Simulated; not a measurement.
An input:

```yaml
crystal:
  lattice:
    - [2.5440248236, 0.0, 0.0]
    - [-1.2720124118, 2.2031901251, 0.0]
    - [0.0, 0.0, 4.4705013204]
  atoms:
    - { symbol: Fe, position: [0.3333333333, 0.6666666667, 0.25], spin: 2.594 }
    - { symbol: Fe, position: [0.6666666667, 0.3333333333, 0.75], spin: 2.594 }
hamiltonian:
  xc: blyp
  pseudopotentials:
    kind: paw
    paw:
      Fe: "pseudopotentials/Fe.paw"
basis:
  ecutwfc: 420
  fft_grid_basis: typed
kpoints:
  mp_grid: { grid: [16, 16, 8], shift: [0, 0, 0] }
magnetization:
  spin_polarized: true
scf:
  occupations: { method: fermi_dirac, width: 0.05 }
  lower_state_search: "off"
output:
  stress: true
  write_density: true
  write_potential: true
  elf: true
  volumetric_format: npy
```

Terminal output

```
Engine: dft, aarch64-unknown-linux-gnu
Pseudopotentials: kind: paw
Pseudopotential: Fe, paw, valence charge 16, recommended cutoff 420 eV (normal) 
Functional definition: BLYP
  parameter beta = 0.0042
  parameter a = 0.04918
  parameter b = 0.132
  parameter c = 0.2533
  parameter d = 0.349
  exchange = b88_x(beta = beta)
  correlation = lyp_c(a = a, b = b, c = c, d = d)
Crystal: 2 atoms, lattice volume = 25.057 Å³
Basis set: ecut = 420 eV, 513 PW (Γ), exchange–correlation on 36×36×60 points (8 copies of the dense FFT grid, shifted against one another)
Bands: 23, of which v1, the nominal top of the filled ones, is band 16 counted from 1 (15 counted from 0)
Symmetry: 24 space group operations
Space group: P63/mmc (ITA 194), of the structure as read, at distance tolerance 2.9e-5 Å
Magnetic group: BNS 194.263 (UNI 1493), of the structure as read, at distance tolerance 2.9e-5 Å
k-points: 150 of 2048
Non-local potential: Fe, projectors of the file, l = 0: 3, l = 1: 2, l = 2: 3, l = 3: 1
PAW form: soft (Blöchl's): semilocal exchange-correlation on the pseudo side does not see the compensation charge
PAW frozen core: Fe, regenerated for the run's functional, and the local potential with it (the file was generated under x = pbe(κ = 0.804, μ = 0.2195149727645171), c = pbe(β = 0.06672455060314922))
PAW one-centre angular grid: Fe, 590 points (default); XC on 64 Gauss nodes
Initial density: superposition of atomic densities (chi_scale 0.1, normalization cell)
Starting moments: Σ|m| = 5.188 μB on 2 of 2 sites
Initial wavefunctions: pseudopotential atomic-orbital guess
Functional: x = b88, c = lyp
iter 1 solved again at ethr=1.60e-4 eV; its pass at ethr=3.10e-3 eV (dr2=5.12e-2 eV) is discarded
SCF iter   1: F=—  HF=-8975.742796 eV  |F-HF|=—  |Δ(HF+E_count)|=         —  Δρ=3.40e-2 (↑2.01e-2 ↓3.40e-2)  dr2=5.14e-2  dr2_m=1.49e-1  M=5.053 μB ∫|m|=5.075 μB  β_m=1.00  ethr=1.60e-4  ⟨swp⟩=1.0  Hψ=34577  notcnv=0
SCF iter   2: F=—  HF=-8975.834992 eV  |F-HF|=—  |Δ(HF+E_count)|=   9.22e-2  Δρ=1.65e-2 (↑7.88e-3 ↓1.65e-2)  dr2=3.91e-2  dr2_m=1.57e-2  M=5.066 μB ∫|m|=5.167 μB  β_m=1.00  ethr=1.60e-4  ⟨swp⟩=2.8  Hψ=12189  notcnv=0
SCF iter   3: F=—  HF=-8975.873082 eV  |F-HF|=—  |Δ(HF+E_count)|=   3.81e-2  Δρ=8.96e-3 (↑8.96e-3 ↓2.85e-3)  dr2=9.76e-3  dr2_m=4.97e-3  M=5.102 μB ∫|m|=5.229 μB  β_m=1.00  ethr=1.22e-4  ⟨swp⟩=2.2  Hψ=14058  notcnv=0  defer=148
SCF iter   4: F=—  HF=-8975.925206 eV  |F-HF|=—  |Δ(HF+E_count)|=   5.21e-2  Δρ=4.60e-3 (↑4.60e-3 ↓1.70e-3)  dr2=2.87e-3  dr2_m=1.12e-3  M=5.118 μB ∫|m|=5.256 μB  β_m=1.00  ethr=3.05e-5  ⟨swp⟩=1.5  Hψ=8556  notcnv=0  defer=151
SCF iter   5: F=—  HF=-8975.958738 eV  |F-HF|=—  |Δ(HF+E_count)|=   3.35e-2  Δρ=1.71e-3 (↑5.82e-4 ↓1.71e-3)  dr2=2.48e-4  dr2_m=2.43e-4  M=5.128 μB ∫|m|=5.272 μB  β_m=1.00  ethr=8.96e-6  ⟨swp⟩=2.0  Hψ=8616  notcnv=0  defer=151
SCF iter   6: F=—  HF=-8975.980436 eV  |F-HF|=—  |Δ(HF+E_count)|=   2.17e-2  Δρ=9.49e-4 (↑9.49e-4 ↓9.21e-4)  dr2=2.39e-5  dr2_m=1.76e-4  M=5.137 μB ∫|m|=5.284 μB  β_m=1.00  ethr=7.76e-7  ⟨swp⟩=2.0  Hψ=11394  notcnv=0  defer=151
SCF iter   7: F=—  HF=-8975.992304 eV  |F-HF|=—  |Δ(HF+E_count)|=   1.19e-2  Δρ=7.72e-4 (↑7.72e-4 ↓7.20e-4)  dr2=4.13e-5  dr2_m=8.40e-5  M=5.142 μB ∫|m|=5.292 μB  β_m=0.30  ethr=7.46e-8  ⟨swp⟩=2.1  Hψ=11793  notcnv=0  defer=151
Mixer restart at iter 7: flushing history
spin-set hold released at iteration 7 (site moments contracting): the magnetisation degrees of freedom join the quasi-Newton model from the next iteration; the mixer history was flushed
SCF iter   8: F=—  HF=-8975.999538 eV  |F-HF|=—  |Δ(HF+E_count)|=   7.23e-3  Δρ=9.58e-4 (↑7.84e-4 ↓9.58e-4)  dr2=2.73e-5  dr2_m=1.43e-4  M=5.146 μB ∫|m|=5.297 μB  β_m=0.65  ethr=7.46e-8  ⟨swp⟩=2.0  Hψ=11693  notcnv=0  defer=151
SCF iter   9: F=—  HF=-8976.007201 eV  |F-HF|=—  |Δ(HF+E_count)|=   7.66e-3  Δρ=1.26e-3 (↑1.26e-3 ↓4.10e-4)  dr2=2.32e-4  dr2_m=1.12e-4  M=5.156 μB ∫|m|=5.314 μB  β_m=0.73  ethr=7.46e-8  ⟨swp⟩=3.2  Hψ=14864  notcnv=0  defer=151
SCF iter  10: F=—  HF=-8976.007291 eV  |F-HF|=—  |Δ(HF+E_count)|=   9.00e-5  Δρ=9.77e-4 (↑7.21e-4 ↓9.77e-4)  dr2=4.51e-4  dr2_m=7.70e-6  M=5.155 μB ∫|m|=5.314 μB  β_m=0.59  ethr=7.46e-8  ⟨swp⟩=2.7  Hψ=13105  notcnv=0  defer=151
SCF iter  11: F=—  HF=-8976.007195 eV  |F-HF|=—  |Δ(HF+E_count)|=   9.59e-5  Δρ=7.60e-5 (↑6.74e-5 ↓7.60e-5)  dr2=3.17e-7  dr2_m=9.42e-7  M=5.156 μB ∫|m|=5.315 μB  β_m=0.79  ethr=7.46e-8  ⟨swp⟩=2.1  Hψ=11736  notcnv=0  defer=151
SCF iter  12: F=-8976.007198 eV  HF=-8976.007198 eV  |F-HF|=5.99e-8  |Δ(HF+E_count)|=   3.29e-6  Δρ=2.19e-5 (↑8.67e-6 ↓2.19e-5)  dr2=1.30e-8  dr2_m=4.82e-8  M=5.156 μB ∫|m|=5.316 μB  ethr=3.13e-10  ⟨swp⟩=9.7  Hψ=45715  notcnv=0
SCF 1 converged in 12 iterations: F = -8976.007198 eV  dr2 = 1.30e-8
SCF converged after 12 iterations
Magnetization: 5.1560 μB (18.5780 up, 13.4220 down)
Absolute magnetization: 5.3156 μB (∫|ρ↑−ρ↓|, with the PAW one-centre terms)
Spin contamination: 0.0781 ħ² per cell (⟨S²⟩ above its minimum at these occupations)
Per-site moments (μB) at R_I (Å): [(2.5995781696575575, 1.0494102397359941), (2.599578169657558, 1.0494102397359941)]
Free energy (F): -8976.007198 eV
Harris-Foulkes:  -8976.007198 eV  (|F-HF|=5.99e-8)
Internal energy: -8975.987467 eV  (E = F + TS)
E sigma→0 (E₀):  -8975.997333 eV
Entropy (-TS):   -0.019731 eV (-9.865 meV/atom)
Fermi energy:    17.084038 eV
--- Per-component energies (eV) ---
  E_band       = -464.910501
  E_kinetic    = 698.328417
  E_local      = -4388.116429  (includes V_loc(G=0)·N_el)
  E_nonlocal   = 438.998113
  E_hartree    = 1841.279391
  E_xc         = -230.441970
  E_vxc        = -295.940517  (∫ρ·V_xc dr)
  E_paw        = -2755.637416  (= ΣΔE_a)
  E_vpaw       = -600.743729  (= ΣTr[D̂ρ^β])
  E_aug_tail   = 0.001764  (compensation charges beyond the density's cutoff)
  E_ewald      = -4580.419236
  E_core_change = 0.019898  (= ΣΔE_core)
  E_smearing   = -0.019731  (= −TS)
  E_closure    = -0.000000  (closes the sum)
  Σ components = -8976.007198   (vs F -8976.007198, Δ=0.00e0)
--- Stress (GPa, compression-positive) ---
        0.862595       0.000000       0.000000
        0.000000       0.862595       0.000000
        0.000000       0.000000       0.313663
  P = ⅓ Tr σ = 0.6796 GPa (6.796 kbar)
--- Band table (eV; the first three rows and the last of 300) ---
  k-point 0 ↑: bands = ["-70.8992", "-70.8646", "-37.1283", "-36.8937", "-36.8671", "-36.8671", "-36.8406", "-36.8406", "9.0084", "12.3801", "14.5048", "14.8314", "14.8314", "15.0398", "15.0398", "15.5728", "15.5728", "16.3326", "16.3326", "16.4515", "21.8590", "37.8390", "38.3003"]
  k-point 1 ↑: bands = ["-70.8979", "-70.8659", "-37.1195", "-36.9028", "-36.8661", "-36.8661", "-36.8416", "-36.8416", "9.1364", "12.3231", "14.4801", "14.8168", "14.8168", "15.0168", "15.0168", "15.6253", "15.6253", "15.9875", "16.3201", "16.3201", "22.6065", "36.5434", "38.3487"]
  k-point 2 ↑: bands = ["-70.8941", "-70.8696", "-37.0943", "-36.9285", "-36.8632", "-36.8632", "-36.8445", "-36.8445", "9.5119", "12.0933", "14.4171", "14.7936", "14.7936", "14.9576", "14.9576", "15.1498", "15.7560", "15.7560", "16.2774", "16.2774", "24.3470", "34.1498", "38.3921"]
  k-point 149 ↓: bands = ["-67.8154", "-67.8154", "-34.1916", "-34.1916", "-34.1407", "-34.1407", "-33.9906", "-33.9906", "15.4019", "15.4019", "15.8220", "15.8220", "16.2176", "16.2176", "17.8394", "17.8394", "19.0985", "19.0985", "23.5797", "23.5797", "25.8272", "25.8272", "27.3007"]
```

Timing: the BLYP equation of state behind this (2 atoms in its input) took 8.3 s (wall time) on 2 threads (processor not recorded). The program was a development build.
